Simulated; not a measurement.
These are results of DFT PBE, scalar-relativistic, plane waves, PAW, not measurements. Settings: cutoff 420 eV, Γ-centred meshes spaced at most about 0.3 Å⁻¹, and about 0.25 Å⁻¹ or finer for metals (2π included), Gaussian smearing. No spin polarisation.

Temperature and zero-point effects are left out.

Question: Order these relaxed structures of BiSbS₄ by energy, lowest first, with the energy over the lowest of them.
A.

```cif
data_structure
_symmetry_space_group_name_H-M 'P6/mmm'
_symmetry_Int_Tables_number 191
_cell_length_a 4.5366
_cell_length_b 4.5366
_cell_length_c 7.0469
_cell_angle_alpha 90.000
_cell_angle_beta 90.000
_cell_angle_gamma 120.000
_cell_volume 125.60
loop_
_atom_site_label
_atom_site_type_symbol
_atom_site_symmetry_multiplicity
_atom_site_Wyckoff_symbol
_atom_site_fract_x
_atom_site_fract_y
_atom_site_fract_z
_atom_site_occupancy
Sb1 Sb 1 a 0.00000 0.00000 0.00000 1
Bi1 Bi 1 b 0.00000 0.00000 0.50000 1
S1 S 4 h 0.33333 0.66667 0.75329 1
```

B.

```cif
data_structure
_symmetry_space_group_name_H-M 'P6/mmm'
_symmetry_Int_Tables_number 191
_cell_length_a 5.7367
_cell_length_b 5.7367
_cell_length_c 5.7490
_cell_angle_alpha 90.000
_cell_angle_beta 90.000
_cell_angle_gamma 120.000
_cell_volume 163.85
loop_
_atom_site_label
_atom_site_type_symbol
_atom_site_symmetry_multiplicity
_atom_site_Wyckoff_symbol
_atom_site_fract_x
_atom_site_fract_y
_atom_site_fract_z
_atom_site_occupancy
Sb1 Sb 1 b 0.00000 0.00000 0.50000 1
Bi1 Bi 1 a 0.00000 0.00000 0.00000 1
S1 S 4 h 0.33333 0.66667 0.32894 1
```

Answer: A (0 meV/atom), B (91 meV/atom). Forms: A P6/mmm; B P6/mmm. B holds S–S pairs (shortest 1.97 Å); in A the shortest S–S distance is 2.62 Å, near bonding range too. Both come from invented guesses. The lowest form computed isn't among them: it has Sb and Bi ordered on cadmium iodide sites, space group P2/m (No. 10), 29.1 Å³/atom and lies 0.60 eV/atom below the best shown. Even the lowest of the cells shown lies +0.48 eV/atom against the elements.

No dispersion correction is applied, so the spacing and binding between layers, chains or molecules are poorly described (P6/mmm at 27.3 Å³/atom), and this can change margins and order among such cells. Spin–orbit coupling, which can matter for Bi and Sb, is left out. Cells relaxed within their symmetry can be saddle points. Some types were kept out of the candidates beforehand, so the set may lack a known form.
